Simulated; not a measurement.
Notes on CaGe$_{2}$Au$_{2}$

```xyz
10
Lattice="-2.3055 6.6804 5.0873 4.5447 -0.0388 0.0217 2.2279 2.2242 -5.1175" Properties=species:S:1:pos:R:3 pbc="T T T"
Ca    4.3908    8.8005   -0.0145
Ca   -0.0267    4.3561    0.1937
Au    2.1696    4.3410   -2.3313
Au    0.1950    6.4164    2.7459
Au    4.6314    2.1485   -2.3092
Au    2.2172    4.4991    2.4054
Ge    2.1788    2.3737   -1.1152
Ge    1.9902    6.6933   -1.2733
Ge    2.0526    1.9769    1.2239
Ge    2.0820    6.4112    1.2023
```

The numbers come from plane-wave PAW DFT: r2SCAN, no spin polarisation, 500 eV, 3×4×4 (shifted by 0.5, 0.5, 0 steps) k points, fermi-dirac occupations (width 0.1 eV). Nothing was relaxed.

Task: What does the stress say?

Result: The pressure is 4.9 GPa (compression positive), so with the atoms held at these fractions the cell would first expand; the forces are large, so a full relaxation may end otherwise. The principal stresses 0.3, 1.8, 12.5 GPa differ, so its shape would change too.

Task: Is there a gap?

Result: It is a metal, with about 3.2 states/eV a cell as the mean within 0.25 eV of the Fermi level, mostly Ge p (57 %) and Au d (13 %).

Task: Is it stable against the elements?

Result: -0.28 eV an atom against the elements' usual phases (free molecules for gases, crystals otherwise, with no correction for O₂ or N₂), so it is bound against them; other compounds may still compete. Relaxing would lower it.

Task: Which atom feels the largest force, and which way?

Result: The largest is on Ge10: 3.83 eV/Å, components (1.05, 3.17, -1.87). It makes 161° with the line to a nearest neighbour, Au6 at 2.26 Å, pointing away from it.

Origin: a known structure type with other elements, at an estimated volume, so it need not be a known compound. Caveats: the k mesh is coarse if the cell is a metal; atoms or cell far from equilibrium.

Time and hardware: the run behind this (10 atoms in its input) needed 2.5 min on one thread (processor not recorded). The program was a development build.
